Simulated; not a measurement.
2 distorted cells of Br, built from the diamond structure. PBE on LAPW, all electrons: scalar relativity, no spin–orbit coupling, point nucleus. Occupations are Fermi–Dirac at 0.15 eV on a coarse k-mesh, 2×2×2 (half-step shift); the results hold for that mesh. In metals such a mesh can move stress, forces and moments by their own size. On this fcc-type cell the shift lowers the mesh's symmetry. No spin polarisation.

(1) Rank the cells by free energy an atom on this mesh, lowest first.
A.
48.71 Å³ an atom
```
CELL_PARAMETERS angstrom
-3.58209 0.07211 3.61226
0.00922 3.68042 3.69358
-3.68249 3.69950 -0.02829
ATOMIC_POSITIONS crystal
Br 0.41820 0.10442 0.94547
Br 0.70239 0.34373 0.21168
```
B.
44.94 Å³ an atom
```
CELL_PARAMETERS angstrom
-3.60895 -0.25211 3.96435
-0.17890 3.20045 3.53335
-3.45365 3.47615 -0.09681
ATOMIC_POSITIONS crystal
Br 0.68117 0.78246 0.45239
Br 0.89455 0.93495 0.64775
```

Results:

(1) B (lowest), A (+0.39 eV an atom).
